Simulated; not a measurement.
input.yaml:

```yaml
crystal:
  lattice:
    - [3.9136222383, 0.0, 0.0]
    - [0.0, 3.9136222383, 0.0]
    - [0.0, 0.0, 3.9136222383]
  atoms:
    - { symbol: Sr, position: [0.0, 0.0, 0.0] }
    - { symbol: Hg, position: [0.5, 0.5, 0.5] }
basis:
  ecutwfc: 420
  ecutrho_ratio: 4
kpoints:
  mp_grid: { grid: [8, 8, 8] }
hamiltonian:
  xc: pbesol
scf:
  occupations: { method: gaussian, width: 0.05 }
output:
  forces: true
  stress: true
  eigenvalues: true
```

Launched as:
```sh
dft run input.yaml --threads 4 --pin off --max-ram 8192MiB --backend cpu --events-out ev --progress --plain --runs-dir out
```

The start was a prototype's sites filled with these elements; the Crystallography Open Database holds the compound in this structure.

Q: What will the run give?

A: Pressure 0.0 GPa, gap on the mesh zero (metallic) (PBEsol, scalar-relativistic).

Q: About how long does the run take on 4 threads of Arm Neoverse V1, with other jobs on the host, and how much memory does it need?

A: About 0.85 s, with a peak of 0.34 GiB.

The output:

```
Pseudopotentials: kind: paw
Pseudopotential: Sr, paw, valence charge 10, recommended cutoff 420 eV (normal), Sr.paw
Pseudopotential: Hg, paw, valence charge 20, recommended cutoff 420 eV (normal), Hg.paw
Crystal: 2 atoms, lattice volume = 59.943 Å³
Basis set: ecut = 420 eV, 1189 PW (Γ), exchange–correlation on 54×54×54 points (8 copies of the dense FFT grid, shifted against one another)
Bands: 19, of which v1, the nominal top of the filled ones, is band 15 counted from 1 (14 counted from 0)
Symmetry: 48 space group operations
Space group: Pm-3m (ITA 221), of the structure as read, at distance tolerance 3.9e-5 Å
k-points: 35 of 512
Initial density: superposition of atomic densities (neutral atoms: chi_scale 0, normalization atom), corrected by the library's trained network
Initial wavefunctions: pseudopotential atomic-orbital guess
Functional: x = pbesol(κ = 0.804, μ = 0.12346), c = pbesol(β = 0.046)
```

SCF trace (energy estimate counted from the last row):
```
iteration   ΔE (eV)  density residual (eV)
        1   1.4e-03                2.73e-3
        2  -1.8e-04                5.98e-4
        3  -2.6e-05                4.46e-5
        4  -2.0e-06                8.09e-6
        5     0.000                4.64e-7
        6     0.000                3.63e-8
```

```
SCF 1 converged in 6 iterations: F = -17161.369047 eV  dr2 = 3.63e-8
SCF converged after 6 iterations
Free energy (F): -17161.369047 eV
E sigma→0 (E₀):  -17161.368106 eV
Entropy (-TS):   -0.001882 eV (-0.941 meV/atom)
Fermi energy:    10.810929 eV
--- Forces (eV/Å), atoms counted from 1 ---
  atom   1  Sr     0.00000000     0.00000000     0.00000000
  atom   2  Hg     0.00000000     0.00000000     0.00000000
--- Stress (GPa, compression-positive) ---
        0.014333       0.000000       0.000000
        0.000000       0.014333       0.000000
        0.000000       0.000000       0.014333
  P = ⅓ Tr σ = 0.0143 GPa (0.143 kbar)
```

Total energies depend on the potentials used, so only differences within one code and one set of settings carry meaning.

For elements this heavy, spin–orbit coupling would shift levels and gaps; it isn't included here.
